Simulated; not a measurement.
The calculation used DFT PBE, scalar-relativistic, plane waves, PAW. Settings: cutoff 420 eV, Γ-centred meshes spaced at most about 0.3 Å⁻¹, and about 0.25 Å⁻¹ or finer for metals (2π included), Gaussian smearing. No spin polarisation.

Each guess is relaxed in cell and atoms at zero pressure, on a coarse mesh first where it starts far from rest and then on a converged one. The steps can't lower the symmetry of the start, but it can rise. Energies are static (0 K, no zero-point motion).

Two unrelaxed guesses for ZrSi4Pd:

A.

```cif
data_structure
_symmetry_space_group_name_H-M 'P4/mmm'
_symmetry_Int_Tables_number 123
_cell_length_a 3.1688
_cell_length_b 3.1688
_cell_length_c 7.7107
_cell_angle_alpha 90.000
_cell_angle_beta 90.000
_cell_angle_gamma 90.000
_cell_volume 77.43
loop_
_atom_site_label
_atom_site_type_symbol
_atom_site_symmetry_multiplicity
_atom_site_Wyckoff_symbol
_atom_site_fract_x
_atom_site_fract_y
_atom_site_fract_z
_atom_site_occupancy
Zr1 Zr 1 a 0.00000 0.00000 0.00000 1
Si1 Si 2 h 0.50000 0.50000 0.16446 1
Si2 Si 2 g 0.00000 0.00000 0.66545 1
Pd1 Pd 1 d 0.50000 0.50000 0.50000 1
```

B.

```cif
data_structure
_symmetry_space_group_name_H-M 'P6/mmm'
_symmetry_Int_Tables_number 191
_cell_length_a 5.1147
_cell_length_b 5.1147
_cell_length_c 4.5115
_cell_angle_alpha 90.000
_cell_angle_beta 90.000
_cell_angle_gamma 120.000
_cell_volume 102.21
loop_
_atom_site_label
_atom_site_type_symbol
_atom_site_symmetry_multiplicity
_atom_site_Wyckoff_symbol
_atom_site_fract_x
_atom_site_fract_y
_atom_site_fract_z
_atom_site_occupancy
Zr1 Zr 1 a 0.00000 0.00000 0.00000 1
Si1 Si 4 h 0.33333 0.66667 0.67785 1
Pd1 Pd 1 b 0.00000 0.00000 0.50000 1
```

Question: Which guess leads to the lower structure, and by how much?

Answer: A ends lower, by 214 meV/atom. A: P4/mmm at 12.9 Å³/atom → P4/mmm at 15.5 Å³/atom; B: P6/mmm at 17.0 Å³/atom → P6/mmm at 15.7 Å³/atom. Counting Si atoms around Pd and Zr (those within 1.25 times the shortest such distance or 1.15 times the sum of covalent radii), the end of A has Zr 10, Pd 10 and the end of B has Zr 12, Pd 12. The end of A holds Si–Si pairs (shortest 2.51 Å); the end of B holds Si–Si nets (shortest 2.46 Å). End of A. Conventional cell: a = 3.418 Å, c = 7.959 Å. Zr is surrounded by 10 Si at 2.73–2.81 Å and 4 Zr at 3.42 Å; Si on its first site is surrounded by 1 Pd at 2.54 Å, 5 Si at 2.74–2.87 Å and 4 Zr at 2.81 Å; around Pd lie 2 Si at 2.54 Å and 8 Si at 2.72 Å; 1 more site not described. End of B. Conventional cell: a = 4.359 Å, c = 5.739 Å. Zr has 2 Pd at 2.87 Å and 12 Si at 3.00 Å; around Si lie 4 Si at 2.46–2.52 Å, 3 Pd at 2.80 Å and 3 Zr at 3.00 Å; around Pd lie 12 Si at 2.80 Å and 2 Zr at 2.87 Å.

Ends held by symmetry can be saddle points.
